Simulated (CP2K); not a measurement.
# TePt (P1) in CP2K: a series of runs, part 2 of 2

CP2K 2026.2.

### Step 3. Single point, PBE (atoms moved at random, drawn with an rms of 0.05 Å)

Contents of tept_scf.inp:

```
&GLOBAL
  PROJECT tept_scf
  RUN_TYPE ENERGY_FORCE
  PRINT_LEVEL LOW
&END GLOBAL
&FORCE_EVAL
  METHOD QS
  STRESS_TENSOR ANALYTICAL
  &DFT
    BASIS_SET_FILE_NAME BASIS_MOLOPT_UZH
    POTENTIAL_FILE_NAME POTENTIAL_UZH
    &MGRID
      CUTOFF 500
      REL_CUTOFF 60
      NGRIDS 4
    &END MGRID
    &QS
      METHOD GAPW
      EPS_DEFAULT 1.0E-10
    &END QS
    &KPOINTS
      SCHEME MONKHORST-PACK 8 8 7
      GAMMA_CENTERED T
      SYMMETRY T
      SYMMETRY_BACKEND SPGLIB
    &END KPOINTS
    &SCF
      SCF_GUESS ATOMIC
      EPS_SCF 1.0E-6
      MAX_SCF 100
      ADDED_MOS 13
      CHOLESKY OFF
      EPS_EIGVAL 1.0E-7
      &DIAGONALIZATION ON
        ALGORITHM STANDARD
      &END DIAGONALIZATION
      &MIXING ON
        METHOD BROYDEN_MIXING
        ALPHA 0.4
        BETA 1.5
        NBUFFER 8
      &END MIXING
      &SMEAR ON
        METHOD FERMI_DIRAC
        ELECTRONIC_TEMPERATURE [K] 580.226
      &END SMEAR
    &END SCF
    &XC
      &XC_FUNCTIONAL PBE
      &END XC_FUNCTIONAL
    &END XC
    &PRINT
      &KPOINTS ON
      &END KPOINTS
      &MULLIKEN ON
      &END MULLIKEN
      &MO ON
        ENERGIES T
        OCCUPATION_NUMBERS T
        &EACH
          QS_SCF 0
        &END EACH
        ADD_LAST NUMERIC
      &END MO
      &LOWDIN ON
      &END LOWDIN
      &HIRSHFELD ON
        SHAPE_FUNCTION DENSITY
      &END HIRSHFELD
    &END PRINT
  &END DFT
  &SUBSYS
    &CELL
      ABC 3.9548758500 3.9548758569 3.8597628900
      ALPHA_BETA_GAMMA 90.0000000000 90.0000000000 120.0000000259
      PERIODIC XYZ
    &END CELL
    &COORD
      SCALED
      Pt  0.0001720000 -0.0064910000 -0.0005140000
      Te  0.6710700000 0.3301080000 0.4938910000
    &END COORD
    &KIND Pt
      BASIS_SET TZVP-MOLOPT-PBE-GTH-q18
      POTENTIAL GTH-PBE-q18
      LEBEDEV_GRID 110
      RADIAL_GRID 80
    &END KIND
    &KIND Te
      BASIS_SET TZVP-MOLOPT-PBE-GTH-q6
      POTENTIAL GTH-PBE-q6
      LEBEDEV_GRID 110
      RADIAL_GRID 80
    &END KIND
    &PRINT
      &ATOMIC_COORDINATES ON
      &END ATOMIC_COORDINATES
      &CELL ON
      &END CELL
      &SYMMETRY ON
      &END SYMMETRY
    &END PRINT
  &END SUBSYS
  &PRINT
    &FORCES ON
    &END FORCES
    &STRESS_TENSOR ON
    &END STRESS_TENSOR
  &END PRINT
&END FORCE_EVAL
```

Potentials or basis: POTENTIAL_UZH Pt GTH-PBE-q18, Te GTH-PBE-q6; TZVP-MOLOPT-PBE-GTH basis.

The run is started by

```console
$ OMP_NUM_THREADS=1 cp2k.psmp -i tept_scf.inp -o tept_scf.out
```

tept_scf.out:

```text

 CP2K| version string:                                       CP2K version 2026.2
 CP2K| Input file name                                              tept_scf.inp

 GLOBAL| Force Environment number                                              1
 GLOBAL| Basis set file name                                    BASIS_MOLOPT_UZH
 GLOBAL| Potential file name                                       POTENTIAL_UZH
 GLOBAL| MM Potential file name                                     MM_POTENTIAL
 GLOBAL| Coordinate file name                                      __STD_INPUT__
 GLOBAL| Method name                                                        CP2K
 GLOBAL| Project name                                                   tept_scf
 GLOBAL| Run type                                                   ENERGY_FORCE
 GLOBAL| FFT library                                                       FFTW3
[... 8 lines left out ...]
 GLOBAL| CPU model name                                                  UNKNOWN

 CELL| Volume [angstrom^3]:                                            52.282575
 CELL| Vector a [angstrom]:       3.955     0.000     0.000   |a| =     3.954876
 CELL| Vector b [angstrom]:      -1.977     3.425     0.000   |b| =     3.954876
 CELL| Vector c [angstrom]:       0.000     0.000     3.860   |c| =     3.859763
 CELL| Angle (b,c), alpha [degree]:                                    90.000000
 CELL| Angle (a,c), beta  [degree]:                                    90.000000
 CELL| Angle (a,b), gamma [degree]:                                   120.000000
 CELL| Numerically orthorhombic:                                              NO
 CELL| Periodicity                                                           XYZ

 CELL_REF| Volume [angstrom^3]:                                        52.282575
 CELL_REF| Vector a [angstrom     3.955     0.000     0.000   |a| =     3.954876
 CELL_REF| Vector b [angstrom    -1.977     3.425     0.000   |b| =     3.954876
 CELL_REF| Vector c [angstrom     0.000     0.000     3.860   |c| =     3.859763
 CELL_REF| Angle (b,c), alpha [degree]:                                90.000000
 CELL_REF| Angle (a,c), beta  [degree]:                                90.000000
 CELL_REF| Angle (a,b), gamma [degree]:                               120.000000
 CELL_REF| Numerically orthorhombic:                                          NO
 CELL_REF| Periodicity                                                       XYZ
[... 10 lines left out ...]

  Total number of            - Atomic kinds:                                   2
                             - Atoms:                                          2
                             - Shell sets:                                     2
                             - Shells:                                        18
                             - Primitive Cartesian functions:                 10
                             - Cartesian basis functions:                     59
                             - Spherical basis functions:                     52

  Maximum angular momentum of- Orbital basis functions:                        3
                             - Local part of the GTH pseudopotential:          2
                             - Non-local part of the GTH pseudopotential:      5

 MODULE QUICKSTEP: ATOMIC COORDINATES IN ANGSTROM

   Atom Kind Element         X             Y             Z       Z(eff)     Mass
      1    1 Pt   78      0.013516     -0.022232     -0.001984  18.0000 195.0840
      2    2 Te   52      2.001230      1.130627      1.906302   6.0000 127.6000

 Crystal Symmetry Information
       International Symbol:                                                  P1
       Point Group Symbol:                                                     1
       Schoenflies Symbol:                                                  C1^1
       Number of Symmetry Operations:                                          1

 SCF PARAMETERS         Density guess:                                    ATOMIC
                        --------------------------------------------------------
                        max_scf:                                             100
                        max_scf_history:                                       0
                        max_diis:                                              4
[... 103 lines left out ...]
    16 Broy./Diag. 0.40E+00     0.00004231      -128.3501176629  9.11E-04
    17 Broy./Diag. 0.40E+00     0.00003211      -128.3494482309  6.69E-04
    18 Broy./Diag. 0.40E+00     0.00001517      -128.3489706563  4.78E-04
    19 Broy./Diag. 0.40E+00     0.00000571      -128.3487790711  1.92E-04
    20 Broy./Diag. 0.40E+00     0.00000426      -128.3486913614  8.77E-05
    21 Broy./Diag. 0.40E+00     0.00000351      -128.3486240524  6.73E-05
    22 Broy./Diag. 0.40E+00     0.00000211      -128.3486061232  1.79E-05
    23 Broy./Diag. 0.40E+00     0.00000216      -128.3486210160 -1.49E-05
    24 Broy./Diag. 0.40E+00     0.00000078      -128.3486142430  6.77E-06

  *** SCF run converged in    24 steps ***

  Electronic density on regular grids:        -27.0255415652       -3.0255415652
  Core density on regular grids:                5.9999999984      -18.0000000016
  Hard and soft densities (Lebedev):          -19.9461437804      -22.9716847932
  Total Rho_soft + Rho1_hard - Rho1_soft      -24.0000005524
  Total charge density (r-space):             -18.0000005540
  Total Rho_soft + Rho0_soft (g-space):        -0.0000007722

  Overlap energy of the core charge distribution:               0.00000000001482
  Self energy of the core charge distribution:               -200.37192852168147
  Core Hamiltonian energy:                                     44.09966444654751
  Hartree energy:                                             186.03540034180190
  Exchange-correlation energy:                                -17.12826001304108

  GAPW| Exc from hard and soft atomic rho1:                     3.65985208151592
  GAPW| local Eh = 1 center integrals:                       -144.64287233551590
  Electronic entropic energy:                                  -0.00047024328360
  Fermi energy:                                                 0.32304245485365

  Total energy:                                              -128.34861424295082
  Total energy (extrapolated to T->0):                       -128.34837912130902

 MO| EIGENVALUES AND OCCUPATION NUMBERS FOR K POINT 1
 MO|
 MO|  Index      Eigenvalue [a.u.]        Eigenvalue [eV]             Occupation
 MO|      1              -3.254594             -88.562000               2.000000
 MO|      2              -1.594085             -43.377249               2.000000
 MO|      3              -1.589616             -43.255642               2.000000
 MO|      4              -1.589117             -43.242083               2.000000
 MO|      5              -0.080475              -2.189831               2.000000
 MO|      6               0.146006               3.973031               2.000000
[... 420 lines left out ...]
 MO|     24               1.101503              29.973429               0.000000
 MO|     25               1.135623              30.901861               0.000000
 MO| Sum:                                                              25.728517
 MO| E(Fermi):            0.323042 a.u.          8.790432 eV

 [... the levels of further k-points ...]

 !-----------------------------------------------------------------------------!
                     Mulliken Population Analysis

 #  Atom  Element  Kind  Atomic population                           Net charge
       1     Pt       1         18.281038                             -0.281038
       2     Te       2          5.718962                              0.281038
 # Total charge                             24.000000                 -0.000000

 !-----------------------------------------------------------------------------!

 !-----------------------------------------------------------------------------!
                           Hirshfeld Charges

  #Atom  Element  Kind  Ref Charge     Population                    Net charge
      1       Pt     1      18.000         18.031                        -0.031
      2       Te     2       6.000          5.969                         0.031

  Total Charge                                                            0.000
 !-----------------------------------------------------------------------------!

 LOWDIN POPULATION ANALYSIS

 #  Atom  Element  Kind  Atomic population                           Net charge
       1     Pt       1         19.919562                             -1.919562
       2     Te       2          4.080438                              1.919562
 # Total charge                             24.000000                 -0.000000

 ENERGY| Total FORCE_EVAL ( QS ) energy [hartree]           -128.348606510893234

 FORCES| Atomic forces [hartree/bohr]
 FORCES|   Atom     x               y               z               |f|
 FORCES|      1 -2.15043945E-04 -2.30770899E-04  6.01438263E-04   6.79137019E-04
 FORCES|      2  2.14988055E-04  2.30903391E-04 -6.01451080E-04   6.79175707E-04
 FORCES| Sum    -5.58893710E-08  1.32492347E-07 -1.28167714E-08
 FORCES| Total atomic force                                       1.44367980E-07

 STRESS| Analytical stress tensor [bar]
 STRESS|                        x                   y                   z
 STRESS|      x       -8.82657735894E+04   7.83272430686E+02  -8.01429602014E+01
 STRESS|      y        7.83272430686E+02  -8.99026050403E+04  -8.57883558739E+01
 STRESS|      z       -8.01429602014E+01  -8.57883558739E+01  -1.36551262667E+05
 STRESS| 1/3 Trace                                            -1.04906547099E+05
 STRESS| Determinant                                          -1.08349335865E+15

 STRESS| Eigenvectors and eigenvalues of the analytical stress tensor [bar]
 STRESS|                        1                   2                   3
 STRESS| Eigenvalues  -1.36551548748E+05  -9.02169730322E+04  -8.79511195163E+04
 STRESS|      x           0.001630370736     -0.372573183875      0.928001381760
 STRESS|      y           0.001811639662      0.928002192703      0.372570326650
 STRESS|      z           0.999997029922     -0.001073776352     -0.002187955975
```

What came out:

```
Free energy            : -3492.5432 eV
Pressure               : -10.5 GPa
Largest force          : 0.035 eV/Å
Band gap on the k mesh : none (metal or under the smearing width)
Mulliken charges       : Pt -0.28; Te +0.28 e
Hirshfeld charges      : Pt -0.03; Te +0.03 e
```

Forces in eV/Å, atoms in the order of the input:
```
Pt  -0.011 -0.012  0.031
Te   0.011  0.012 -0.031
```

Levels at points of the mesh, in eV from the Fermi level:
```tsv
k point	band 9	band 10	band 11	band 12	band 13	band 14	band 15	band 16
(0.00, 0.00, 0.00)	-2.04	-2.01	-1.50	0.43	0.87	0.92	6.82	6.89
(0.00, 0.50, 0.00)	-2.25	-2.13	-1.38	-1.09	1.48	2.45	5.72	7.27
(0.50, 0.00, 0.00)	-2.28	-2.15	-1.37	-1.08	1.42	2.41	5.75	7.32
(0.50, 0.50, 0.00)	-2.26	-2.14	-1.38	-1.09	1.46	2.44	5.73	7.29
```

Caveat: Mulliken charges move with the basis; the basis of atomic orbitals isn't converged, which shifts pressures, moduli and gaps. Spin-orbit coupling is left out, which matters for the levels of Pt, Te.

### Step 4. Single point, PBE (atoms moved at random, drawn with an rms of 0.05 Å)

Edit tept_scf.inp of step 3 so:

```diff
@@ -17,3 +17,3 @@
     &QS
-      METHOD GAPW
+      METHOD GAPW_XC
       EPS_DEFAULT 1.0E-10
```

The run is started by

```console
$ OMP_NUM_THREADS=1 cp2k.psmp -i tept_scf.inp -o tept_scf.out
```

Results (log left out):

| Item | Value |
| --- | --- |
| Free energy | -3492.5417 eV |
| Pressure | -10.5 GPa |
| Largest force | 0.035 eV/Å |
| Band gap on the k mesh | none (metal or under the smearing width) |
| Mulliken charges | Pt -0.28; Te +0.28 e |
| Hirshfeld charges | Pt -0.05; Te +0.05 e |

Forces in eV/Å, atoms in the order of the input:
```
Pt  -0.011 -0.012  0.031
Te   0.011  0.012 -0.031
```

Stress tensor (GPa, compression positive):
```
 -8.82   0.08  -0.01
  0.08  -8.98  -0.01
 -0.01  -0.01 -13.64
```

Levels at points of the mesh, in eV from the Fermi level:
| k point | band 10 | band 11 | band 12 | band 13 | band 14 | band 15 |
| --- | --- | --- | --- | --- | --- | --- |
| (0.00, 0.00, 0.00) | -2.01 | -1.50 | 0.43 | 0.87 | 0.92 | 6.82 |
| (0.00, 0.50, 0.00) | -2.13 | -1.38 | -1.09 | 1.48 | 2.45 | 5.72 |
| (0.50, 0.00, 0.00) | -2.15 | -1.37 | -1.08 | 1.42 | 2.41 | 5.75 |
| (0.50, 0.50, 0.00) | -2.14 | -1.38 | -1.09 | 1.46 | 2.44 | 5.73 |

Caveat: Mulliken charges move with the basis; the basis of atomic orbitals isn't converged, which shifts pressures, moduli and gaps.

### Step 5. The runs side by side

| quickstep method | CUTOFF of the grids | gap on the mesh (eV) | pressure (GPa) | largest force (eV/Å) |
| --- | --- | --- | --- | --- |
| GPW | 450 Ry | none | -10.5 | 0.03 |
| GAPW | 500 Ry | none | -10.5 | 0.03 |
| GAPW_XC | 500 Ry | none | -10.5 | 0.03 |

Alike in all rows: task single point; level PBE; potentials or basis POTENTIAL_UZH Pt GTH-PBE-q18, Te GTH-PBE-q6; TZVP-MOLOPT-PBE-GTH basis; no spin polarisation; cell atoms moved at random, drawn with an rms of 0.05 Å; k mesh 8 × 8 × 7; smearing fermi-dirac 0.05 eV.

Caveats: the basis of atomic orbitals isn't converged, which shifts pressures, moduli and gaps.

Absolute energies hang on the potentials; compare differences alone.
